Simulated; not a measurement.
**Polymorphs of B₃F₂**

Computed with an electronic-structure code, DFT PBE, scalar-relativistic, plane waves, PAW. All cells share a 420 eV cutoff and Γ-centred k meshes spaced at most about 0.3 Å⁻¹ (about 0.25 or finer for metals, 2π included). No spin polarisation.

The zero of energy is the elements' standard structures at the same level (F₂ as a molecule); no fitted shifts are applied.

All energies are static (0 K, no zero-point motion). The comparison covers the computed candidates alone. The k mesh leaves some 4 meV/atom of noise in the energy of each metallic cell. No dispersion correction is applied, so the spacing and binding between layers, chains or molecules are poorly described (P4mm at 10.4 Å³/atom, P4mm at 10.8 Å³/atom, P1, P6_3/mmc, P-3m1 and others), and this can change margins and order among such cells. Kohn–Sham gaps at this level usually fall short of measured ones. In P4mm at 10.4 Å³/atom, P4mm at 10.8 Å³/atom, P1, P-3m1, P-6m2 and others an odd number of electrons in the primitive cell allows no gap without spin; a larger cell or a magnetic state could open one.

Invented guesses were relaxed alike, and ends that match in structure were merged. ΔE counts from the first row. Coordination counts F atoms around B (those within 1.25 times the shortest such distance or 1.15 times the sum of covalent radii; a plus sign parts nearer from farther groups; the shortest distance is added where it is long for a bond; a slash parts the counts of unlike sites). The ends were matched against large subsets of the Crystallography Open Database and the Materials Project, so a missing match doesn't prove that a structure is unreported.

```csv
#,reached from,type and space group,atoms,Å³/atom,coordination,ΔE (meV/atom),gap on mesh (eV),in databases
1,"a relaxed cell, shaken at random and relaxed again",Pm (No. 6),10,8.4,B 1,0,1.46,no match
2,random cell,P4mm (No. 99),5,10.4,B 1/4 from 2.5 Å,150,0.00,no match
3,Cu3Te2 type (P4mm),P4mm (No. 99),5,10.8,B 1/2 from 2.0 Å,286,0.00,no match
4,"a relaxed cell, shaken at random and relaxed again",P1 (No. 1),5,12.1,B 1/8 from 3.8 Å,429,0.00,no match
5,Sn3Pt2 type (P6_3/mmc),P6_3/mmc (No. 194),10,12.5,B 1/6+6 from 4.0 Å,460,0.00,no match
6,anti-A-type sesquioxide type (P-3m1),P-3m1 (No. 164),5,12.5,B 1/6+6 from 4.0 Å,460,0.00,no match
7,Co3Ge2 type (P-6m2),P-6m2 (No. 187),5,9.3,B 2/6 from 2.5 Å,1219,0.00,no match
8,random cell with space group P31m,P31m (No. 157),5,10.8,B 2 from 1.8 Å,1254,0.00,no match
9,Zr3Ga2 type (P4/mbm),P4/mbm (No. 127),10,10.1,B 2/4+8 from 2.9 Å,1374,0.00,no match
10,random cell,Pm-3m (No. 221),5,14.4,B 2 from 2.1 Å,2753,0.00,no match
```

The lowest: Space group Pm (No. 6), monoclinic, a = 3.524 Å, b = 6.457 Å, c = 4.052 Å, β = 113.8°. B on a site of symmetry m has 1 F at 1.42 Å, 2 B at 1.73 Å and 2 B at 1.84 Å; around B on a second site of symmetry m lie 1 F at 1.35 Å and 2 B at 1.75 Å; B on a site of symmetry 1 has 1 F at 1.52 Å and 2 B at 1.73–1.81 Å; around B on a second site of symmetry 1 lie 1 F at 1.59 Å and 3 B at 1.75–1.84 Å; around F on a site of symmetry m lies 1 B at 1.42 Å; 2 more sites not described. Its energy over the elements is −0.797 eV/atom. It lies below the elements, which doesn't yet make it stable against other compounds or structures. An observed structure of this formula, if there is one, may be missing.

```cif
data_structure
_symmetry_space_group_name_H-M 'P 1'
_symmetry_Int_Tables_number 1
_cell_length_a 3.5239
_cell_length_b 6.4570
_cell_length_c 4.0517
_cell_angle_alpha 90.000
_cell_angle_beta 113.835
_cell_angle_gamma 90.000
_cell_volume 84.33
loop_
_atom_site_label
_atom_site_type_symbol
_atom_site_fract_x
_atom_site_fract_y
_atom_site_fract_z
_atom_site_occupancy
B1 B 0.03343 0.50000 0.20058 1
B2 B 0.17059 0.00000 0.23647 1
B3 B 0.65220 0.33391 0.20755 1
B4 B 0.65220 0.66609 0.20755 1
B5 B 0.28806 0.25347 0.39473 1
B6 B 0.28806 0.74653 0.39473 1
F1 F 0.97857 0.50000 0.83299 1
F2 F 0.98891 0.00000 0.87299 1
F3 F 0.47048 0.74864 0.82271 1
F4 F 0.47048 0.25136 0.82271 1
```

The second: Space group P4mm (No. 99), tetragonal, a = 3.328 Å, c = 4.684 Å. Around B on a site of symmetry 2mm lie 1 F at 1.36 Å and 2 B at 1.76 Å; B on a site of symmetry 4mm has 4 B at 1.76 Å; F has 1 B at 1.36 Å. Counting F atoms around B, the first has B 1 and the second has B 1/4 from 2.5 Å. The first and the second both hold B–B nets. Shaken at random and relaxed again, row 2 falls into row 1, 150 meV/atom lower, so it is a saddle point or a shallow minimum. Cells without such a test can be saddle points. Some types were kept out of the candidates beforehand, so the set may lack a known form.
